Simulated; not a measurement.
input.yaml

```yaml
crystal:
  lattice:
    - [3.8164867618, 0.0, 0.0]
    - [-1.9082433809, 3.3051744889, 0.0]
    - [0.0, 0.0, 6.2235811151]
  atoms:
    - { symbol: Tm, position: [0.3333333333, 0.6666666667, 0.25], spin: 1.188 }
    - { symbol: Tm, position: [0.6666666667, 0.3333333333, 0.75], spin: 1.188 }
hamiltonian:
  xc: blyp
  pseudopotentials:
    kind: paw
    paw:
      Tm: "pseudopotentials/Tm.paw"
basis:
  ecutwfc: 420
  fft_grid_basis: typed
kpoints:
  mp_grid: { grid: [13, 13, 7], shift: [0, 0, 0] }
magnetization:
  spin_polarized: true
scf:
  occupations: { method: fermi_dirac, width: 0.05 }
output:
  stress: true
```

Output

```
Warning: where this run starts from atoms, the 4f shell of Tm (site 0, from 0) starts with a moment of 1.50 μB, by Hund's first rule and in the place of the 1.19 μB that the deck gives it, the electrons of either spin spread evenly over its orbitals. The first iterations hold it so, then one of them chooses the order of the orbitals in the run's own bands; that SCF has its whole band count from the start. From atoms the spins of two such shells start parallel, and a state with them opposed can lie lower; the other sense is tried behind the close alone, where the run goes by scf.lower_state_search: standard or full and nothing bars that. To start from spheres of the given moment, with no order chosen, type scf.initial_density.shell_occupations: []
Warning: where this run starts from atoms, the 4f shell of Tm (site 1, from 0) starts with a moment of 1.50 μB, by Hund's first rule and in the place of the 1.19 μB that the deck gives it, the electrons of either spin spread evenly over its orbitals. The first iterations hold it so, then one of them chooses the order of the orbitals in the run's own bands; that SCF has its whole band count from the start. From atoms the spins of two such shells start parallel, and a state with them opposed can lie lower; the other sense is tried behind the close alone, where the run goes by scf.lower_state_search: standard or full and nothing bars that. To start from spheres of the given moment, with no order chosen, type scf.initial_density.shell_occupations: []
Engine: dft, x86_64-unknown-linux-gnu
Pseudopotentials: kind: paw
Pseudopotential: Tm, paw, valence charge 23, recommended cutoff 420 eV (normal) 
Functional definition: BLYP
  parameter beta = 0.0042
  parameter a = 0.04918
  parameter b = 0.132
  parameter c = 0.2533
  parameter d = 0.349
  exchange = b88_x(beta = beta)
  correlation = lyp_c(a = a, b = b, c = c, d = d)
Crystal: 2 atoms, lattice volume = 78.505 Å³
Basis set: ecut = 420 eV, 1521 PW (Γ), exchange–correlation on 54×54×90 points (8 copies of the dense FFT grid, shifted against one another)
Bands: 30, of which v1, the nominal top of the filled ones, is band 23 counted from 1 (22 counted from 0)
Symmetry: 24 space group operations
Space group: P63/mmc (ITA 194), of the structure as read, at distance tolerance 4.3e-5 Å
Magnetic group: BNS 194.263 (UNI 1493), of the structure as read, at distance tolerance 4.3e-5 Å
k-points: 84 of 1183
Non-local potential: Tm, projectors of the file, l = 0: 3, l = 1: 2, l = 2: 2, l = 3: 3
PAW form: soft (Blöchl's): semilocal exchange-correlation on the pseudo side does not see the compensation charge
PAW frozen core: Tm, regenerated for the run's functional, and the local potential with it (the file was generated under x = pbe(κ = 0.804, μ = 0.2195149727645171), c = pbe(β = 0.06672455060314922))
PAW one-centre angular grid: Tm, 590 points (default); XC on 64 Gauss nodes
Initial density: superposition of atomic densities (chi_scale 0.1, normalization cell)
Initial wavefunctions: pseudopotential atomic-orbital guess
Functional: x = b88, c = lyp
SCF iter   1: F=—  HF=-25869.329857 eV  |F-HF|=—  |Δ(HF+E_count)|=         —  Δρ=1.32e-2 (↑1.32e-2 ↓7.34e-3)  dr2=5.35e-2  dr2_m=7.09e-2  M=2.639 μB ∫|m|=2.793 μB  β_m=0.30  ethr=3.10e-3  ⟨swp⟩=5.1  Hψ=20170  notcnv=0  defer=10
spin=Collinear: Kerker preconditioning applied to the charge; magnetization (m = ρ↑ − ρ↓) channel mixes plain (no charge-response kernel on spin).
...
SCF iter  12: F=—  HF=-25869.161468 eV  |F-HF|=—  |Δ(HF+E_count)|=   3.32e-4  Δρ=9.27e-5 (↑5.01e-5 ↓9.27e-5)  dr2=1.52e-5  dr2_m=8.68e-7  M=2.241 μB ∫|m|=2.614 μB  β_m=0.87  ethr=5.28e-8  ⟨swp⟩=3.1  Hψ=51071  notcnv=0  defer=110
SCF iter  13: F=—  HF=-25869.161476 eV  |F-HF|=—  |Δ(HF+E_count)|=   7.64e-6  Δρ=8.59e-5 (↑2.20e-5 ↓8.59e-5)  dr2=5.62e-6  dr2_m=1.11e-6  M=2.242 μB ∫|m|=2.614 μB  β_m=0.93  ethr=3.30e-8  ⟨swp⟩=2.2  Hψ=30675  notcnv=0  defer=110
SCF iter  14: F=—  HF=-25869.161489 eV  |F-HF|=—  |Δ(HF+E_count)|=   1.35e-5  Δρ=2.49e-5 (↑5.98e-6 ↓2.49e-5)  dr2=3.77e-7  dr2_m=9.42e-8  M=2.245 μB ∫|m|=2.617 μB  β_m=0.97  ethr=1.22e-8  ⟨swp⟩=3.0  Hψ=47104  notcnv=0  defer=110
SCF iter  15: F=—  HF=-25869.161490 eV  |F-HF|=—  |Δ(HF+E_count)|=   1.14e-6  Δρ=5.83e-6 (↑2.39e-6 ↓5.83e-6)  dr2=2.04e-8  dr2_m=6.94e-9  M=2.244 μB ∫|m|=2.616 μB  β_m=0.98  ethr=8.20e-10  ⟨swp⟩=3.0  Hψ=49129  notcnv=0  defer=102
SCF iter  16: F=—  HF=-25869.161490 eV  |F-HF|=—  |Δ(HF+E_count)|=   6.64e-8  Δρ=2.30e-6 (↑7.87e-7 ↓2.30e-6)  dr2=2.55e-9  dr2_m=9.98e-10  M=2.245 μB ∫|m|=2.616 μB  β_m=0.99  ethr=4.44e-11  ⟨swp⟩=3.4  Hψ=47648  notcnv=0  defer=102
SCF iter  17: F=-25869.161490 eV  HF=-25869.161490 eV  |F-HF|=2.68e-9  |Δ(HF+E_count)|=   2.44e-8  Δρ=2.34e-6 (↑4.00e-7 ↓2.34e-6)  dr2=1.29e-9  dr2_m=1.02e-9  M=2.245 μB ∫|m|=2.616 μB  ethr=5.55e-12  ⟨swp⟩=5.1  Hψ=103468  notcnv=0
SCF 2 converged in 17 iterations: F = -25869.161490 eV  dr2 = 1.29e-9
SCF converged after 17 iterations
Magnetization: 2.2445 μB (24.1223 up, 21.8777 down)
Absolute magnetization: 2.5987 μB (∫|ρ↑−ρ↓|, with the PAW one-centre terms)
Spin contamination: 0.1564 ħ² per cell (⟨S²⟩ above its minimum at these occupations)
Per-site moments (μB) at R_I (Å): [(1.168276572414625, 1.5728333918687067), (1.1682765724146253, 1.5728333918687067)]
Free energy (F): -25869.161490 eV
Harris-Foulkes:  -25869.161490 eV  (|F-HF|=2.68e-9)
Internal energy: -25869.067029 eV  (E = F + TS)
E sigma→0 (E₀):  -25869.114259 eV
Entropy (-TS):   -0.094462 eV (-47.231 meV/atom)
Fermi energy:    9.770181 eV
--- Per-component energies (eV) ---
  E_band       = -67.041365
  E_kinetic    = 696.900875
  E_local      = -13080.579621  (includes V_loc(G=0)·N_el)
  E_nonlocal   = 2999.109242
  E_hartree    = 5507.574726
  E_xc         = -323.159261
  E_vxc        = -378.841795  (∫ρ·V_xc dr)
  E_paw        = -15195.494404  (= ΣΔE_a)
  E_vpaw       = -1318.782339  (= ΣTr[D̂ρ^β])
  E_aug_tail   = 0.000032  (compensation charges beyond the density's cutoff)
  E_ewald      = -6473.512286
  E_core_change = 0.093668  (= ΣΔE_core)
  E_smearing   = -0.094462  (= −TS)
  E_closure    = -0.000000  (closes the sum)
  Σ components = -25869.161490   (vs F -25869.161490, Δ=0.00e0)
--- Stress (GPa, compression-positive) ---
       -1.287291      -0.046490       0.000265
       -0.046490      -1.233609       0.000153
        0.000813       0.000470      -0.829467
  P = ⅓ Tr σ = -1.1168 GPa (-11.168 kbar)
--- Band table (eV; the first three rows and the last of 644) ---
  k-point 0 ↑: bands = ["-40.8771", "-40.8642", "-14.3305", "-14.1000", "-14.0827", "-14.0617", "-14.0584", "-14.0444", "4.9284", "7.6748", "7.6894", "8.0120", "8.5459", "8.5688", "8.5714", "8.5989", "8.6157", "8.6179", "8.6243", "8.6283", "8.6560", "8.6592", "8.7748", "8.7834", "10.1673", "12.1436", "12.2331", "12.2350", "12.6464", "12.7471"]
  k-point 1 ↑: bands = ["-40.8765", "-40.8648", "-14.3175", "-14.0981", "-14.0808", "-14.0723", "-14.0636", "-14.0463", "5.0389", "7.6757", "7.6888", "7.7735", "8.5443", "8.5604", "8.5753", "8.5962", "8.6134", "8.6182", "8.6230", "8.6340", "8.6549", "8.6618", "8.7753", "8.7833", "10.2800", "12.0974", "12.1166", "12.1820", "12.5625", "12.6589"]
  k-point 2 ↑: bands = ["-40.8747", "-40.8666", "-14.2807", "-14.1111", "-14.0928", "-14.0755", "-14.0689", "-14.0516", "5.3618", "7.1964", "7.6781", "7.6872", "8.5420", "8.5505", "8.5848", "8.5927", "8.6045", "8.6170", "8.6254", "8.6457", "8.6511", "8.6650", "8.7768", "8.7829", "10.5601", "11.8003", "12.0417", "12.1209", "12.3730", "12.4614"]
  k-point 321 ↓: bands = ["-40.3609", "-40.3600", "-13.9854", "-13.9742", "-13.8085", "-13.7912", "-13.7795", "-13.7646", "8.3889", "8.5919", "9.1036", "9.1054", "9.1245", "9.1306", "9.1800", "9.1872", "9.5518", "9.5540", "9.6022", "9.6036", "9.6617", "9.6660", "9.8420", "9.8644", "10.1871", "10.2286", "11.1296", "11.3024", "12.8723", "13.4444"]
```

Open f shells have many self-consistent states, so the state found may not be the lowest.

The BLYP equation of state behind this (2 atoms in its input) took 86 s of wall time on 4 threads (processor not recorded). The program was a development build.
